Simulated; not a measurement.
System: WBr$_{4}$, a cell derived from the structure in space group 12 by a strain and random displacements, 10 atoms in the cell.

```
W Br
1.0
    -0.02448   -6.74345   -0.05230
    -6.10723   -3.39406   -0.06004
    -0.64760   -3.42398   -6.39156
W Br
2 8
Direct
  0.99960 0.04764 0.77018
  0.41653 0.03881 0.75966
  0.93861 0.79238 0.08640
  0.96312 0.31270 0.47846
  0.47824 0.30595 0.47507
  0.42091 0.79095 0.06953
  0.00308 0.28001 0.95612
  0.41563 0.78481 0.59365
  0.88010 0.83227 0.61947
  0.52228 0.25152 0.91882
```

These are results of PBE, plane waves, PAW datasets (generated soft set 1), not measurements.

Cutoff 420 eV; k-mesh 2×2×2 Γ-centred; Fermi–Dirac smearing of 0.15 eV; no spin polarisation; no spin–orbit coupling.

As given, the pressure is 8.90 GPa.

```
atom  Fx (eV/Å)  Fy (eV/Å)  Fz (eV/Å)
  W1      0.752      0.594     -0.513
  W2      0.496     -0.111     -0.581
 Br3      0.428      0.303     -0.511
 Br4     -0.719     -0.450      1.404
 Br5     -1.100      0.363      1.823
 Br6      0.897     -0.202     -1.289
 Br7     -1.789      0.510     -1.048
 Br8      0.858     -0.108      0.999
 Br9      0.807     -0.813      0.617
Br10     -0.631     -0.088     -0.901
```

**Question.** The cell is scaled to 98 % of its volume at fixed fractional coordinates. What happens?

**Answer.** The pressure goes up by 2.06 GPa to 10.96 GPa, a clamped-ion bulk modulus of about 102 GPa at this volume, and the free energy changes by +32.4 meV/atom.

```
atom  Fx (eV/Å)  Fy (eV/Å)  Fz (eV/Å)
  W1      0.803      0.721     -0.528
  W2      0.540     -0.180     -0.575
 Br3      0.588      0.340     -0.749
 Br4     -0.915     -0.437      1.686
 Br5     -1.324      0.343      2.129
 Br6      1.088     -0.244     -1.578
 Br7     -2.124      0.528     -1.298
 Br8      1.154     -0.106      1.216
 Br9      1.002     -0.888      0.751
Br10     -0.812     -0.077     -1.055
```

The stress includes the program's correction for the finite plane-wave basis.

The k-mesh is coarse, so these values belong to this mesh and can lie far from the converged ones.
